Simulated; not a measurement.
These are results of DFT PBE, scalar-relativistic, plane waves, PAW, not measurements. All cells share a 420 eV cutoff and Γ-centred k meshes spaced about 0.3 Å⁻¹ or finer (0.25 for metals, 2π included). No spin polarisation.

Structures of C₂N₃, relaxed with PBE:

#1.

```cif
data_structure
_symmetry_space_group_name_H-M 'Cmmm'
_symmetry_Int_Tables_number 65
_cell_length_a 10.1064
_cell_length_b 16.1157
_cell_length_c 5.8753
_cell_angle_alpha 90.000
_cell_angle_beta 90.000
_cell_angle_gamma 90.000
_cell_volume 956.93
loop_
_atom_site_label
_atom_site_type_symbol
_atom_site_symmetry_multiplicity
_atom_site_Wyckoff_symbol
_atom_site_fract_x
_atom_site_fract_y
_atom_site_fract_z
_atom_site_occupancy
C1 C 4 i 0.50000 0.33233 0.00000 1
C2 C 4 i 0.50000 0.42133 0.00000 1
N1 N 4 i 0.50000 0.26019 0.00000 1
N2 N 8 p 0.88040 0.04090 0.00000 1
```

#2.

```cif
data_structure
_symmetry_space_group_name_H-M 'P6/mmm'
_symmetry_Int_Tables_number 191
_cell_length_a 7.1925
_cell_length_b 7.1925
_cell_length_c 7.8551
_cell_angle_alpha 90.000
_cell_angle_beta 90.000
_cell_angle_gamma 120.000
_cell_volume 351.92
loop_
_atom_site_label
_atom_site_type_symbol
_atom_site_symmetry_multiplicity
_atom_site_Wyckoff_symbol
_atom_site_fract_x
_atom_site_fract_y
_atom_site_fract_z
_atom_site_occupancy
C1 C 4 h 0.33333 0.66667 0.08750 1
N1 N 2 e 0.00000 0.00000 0.57013 1
N2 N 4 h 0.33333 0.66667 0.23605 1
```

With PBE the energies per atom relative to #1 are: #2 −132 meV.

**Question.** What do the differences become with r2SCAN (500 eV) at these PBE geometries?

**Answer.** The order stays #2 < #1.

| cell | group | coarse PBE screen (meV/atom, to 10) | PBE, fine mesh (meV/atom) | r2SCAN at the PBE cell (meV/atom) | r2SCAN pressure (GPa) | gap PBE (eV) | gap r2SCAN (eV) |
| --- | --- | --- | --- | --- | --- | --- | --- |
| #1 | Cmmm | 0 | 0 | 0 | -0.8 | 1.52 | 1.91 |
| #2 | P6/mmm | -130 | -132 | -135 | -1.1 | 5.24 | 5.62 |

Energies count from #1, gaps are read on the mesh, and pressure is positive in compression.

Even the lowest cell shown lies +0.59 eV/atom against the elements' standard structures at this level. Weakly bound directions are ill-defined at this level, which has no dispersion term (Cmmm, P6/mmm), and this can change margins and order among such cells. Kohn–Sham gaps at this level usually fall short of measured ones. With atoms moved at random, #2 (by 30 meV/atom) fell into a lower structure. #1 had no clear such test and can be a saddle point.

Wall times, where recorded: r2SCAN single point (2 runs, 10 atoms), 38 to 87 s each on one thread; PBE cell relaxation (2 runs, 10 atoms), 37 to 98 s each on one thread; PBE phonon run, 6.8 min on 3 threads. They ran on AMD EPYC (Zen 3). Launch command of the longest: `dft run input.yaml --threads 3 --pin off --max-ram 7680MiB --backend cpu --events-out ev --progress --plain --runs-dir out`. Each time covers all that its run computed. The hosts were shared, so the times are rough. The program was a development build.
